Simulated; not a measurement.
# VSb2 (CdI2-type structure)

The computed numbers are results of PBEsol, scalar-relativistic (collinear spin) in a plane-wave PAW code at 420 eV, 10×10×6 k-mesh, Gaussian smearing of 0.05 eV. The datasets are the program's generated set soft_2.

```xyz
3
Lattice="3.3943 0.0000 0.0000 -1.6971 2.9395 0.0000 0.0000 0.0000 6.3045" Properties=species:S:1:pos:R:3 pbc="T T T"
V     0.0000    0.0000    0.0000
Sb    0.0000    1.9597    1.8295
Sb    1.6971    0.9798    4.4750
```

This is a trial structure; measured cells of the compound in the Crystallography Open Database are in space group I4/mcm.

Magnetic state: non-magnetic, site spin moments none.

Which orbitals carry the states at the Fermi level, and how many states are there?

Within 0.1 eV of it: V 3d 66 %, Sb 5p 29 % (shares among the projected shells). The density of states at the Fermi level is about 2.2 states/eV per cell, averaged over 0.3 eV.

Density of states (tetrahedra, averaged over 0.3 eV; states/eV per cell of 3 atoms; energy in eV from the Fermi level):

| E (eV) | DOS |
| --- | --- |
| -6.10 | 0.01 |
| -5.80 | 0.09 |
| -5.50 | 0.46 |
| -5.20 | 0.91 |
| -4.90 | 1.19 |
| -4.60 | 1.68 |
| -4.30 | 1.99 |
| -4.00 | 2.15 |
| -3.70 | 1.46 |
| -3.40 | 1.03 |
| -3.10 | 0.67 |
| -2.80 | 1.15 |
| -2.50 | 1.94 |
| -2.20 | 2.96 |
| -1.90 | 2.24 |
| -1.60 | 2.81 |
| -1.30 | 3.14 |
| -1.00 | 3.61 |
| -0.70 | 3.85 |
| -0.40 | 1.95 |
| -0.10 | 1.82 |
| 0.20 | 2.64 |
| 0.50 | 1.69 |
| 0.80 | 3.14 |
| 1.10 | 2.02 |
| 1.40 | 3.64 |
| 1.70 | 3.90 |
| 2.00 | 2.05 |

With 43 valence electrons in the calculation's cell and no magnetic order, the bands, two electrons each, can't all be full or empty: band theory demands a metal. (Only strong correlation, outside this picture, could make a Mott insulator of it.)

These numbers lack spin–orbit coupling. The starting moments died out; a magnetic state reached from other starts isn't excluded.

The run behind this (3 atoms in its input, 2 SCF iterations) took 15 s on 4 threads (processor not recorded). The program was a development build.
